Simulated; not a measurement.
Recipe of this trial structure of CoGe2: random cell by space group and Wyckoff sites (P4bm, No. 100). Its size is a rough estimate.

```
Co Ge
1.0
     3.91014    0.00000    0.00000
     0.00000    3.91014    0.00000
     0.00000    0.00000    6.45076
Co Ge
2 4
Direct
  0.50000 0.00000 0.70008
  0.00000 0.50000 0.70008
  0.25593 0.75593 0.90783
  0.74407 0.24407 0.90783
  0.24407 0.25593 0.90783
  0.75593 0.74407 0.90783
```

All numbers below come from an electronic-structure code, DFT PBE, scalar-relativistic, plane waves, PAW. Cutoff 420 eV, Gaussian smearing, Γ-centred meshes. Cell and atoms relax first on a coarse mesh and then on a finer one. In between, the cell is made exact in the group found at 0.06 Å. In metals the finer mesh still leaves noise of several meV/atom or more. The steps can't lower the symmetry of their start. Collinear spin, starting moments Co 3.0 (×2) μB; they died out on the coarse mesh, so the last step has no spin.

A guess keeps its type if space group and coordination stay and the shape of the cell changes little (axis ratios within about 15 %, angles within 6°); the volume may change.

Question: Will the relaxed cell still be of the starting type?

Answer: It doesn't keep its type. The symmetry goes from P4bm (No. 100) to P4/mmm (No. 123), and the primitive cell from 6 to 3 atoms. The volume per atom shrinks by 5.0 %, from 16.4 to 15.6 Å³. The shortest distance goes from 1.90 Å (Co–Ge) to 2.48 Å (Co–Ge). Counting neighbours within 15 % of an atom's shortest distance, the start has Co 4, Ge 6 and the end Co 10, Ge 6. In detail, at the end around Co lie 8 Ge at 2.48 Å and 2 Co at 2.84 Å; around Ge lie 4 Co at 2.48 Å and 6 Ge at 2.84–2.87 Å.

```
Co Ge
1.0
     4.06261    0.00000    0.00000
     0.00000    4.06261    0.00000
     0.00000    0.00000    2.83947
Co Ge
1 2
Direct
  0.50000 0.50000 0.50000
  0.50000 0.00000 0.00000
  0.00000 0.50000 0.00000
```

The last run used a 12×12×16 mesh (in the run's order of axes) for its 3-atom cell and Gaussian smearing of 0.10 eV. Trial moments died out on the coarse mesh, so the last step has no spin; another magnetic start might hold. Symmetry constrained the relaxation, so the result can be a saddle point. Another cell of CoGe2 relaxed alike but with spin, in P-3m1, lies 88 meV/atom lower, so this cell isn't the stable form at this level.

Wall time of the runs, where recorded: PBE single point (6 atoms), 19 s; PBE cell relaxation (4 runs, 3 to 6 atoms), 5.3 s to 6.9 min each. They ran on one thread of AMD EPYC 9R45 (Zen 5). Launch command: `dft run input.yaml --threads 1 --pin off --max-ram 2560MiB --backend cpu --events-out ev --progress --plain --runs-dir out`. This isn't a like-for-like benchmark. The hosts were shared, so the times are rough. The program was a development build.
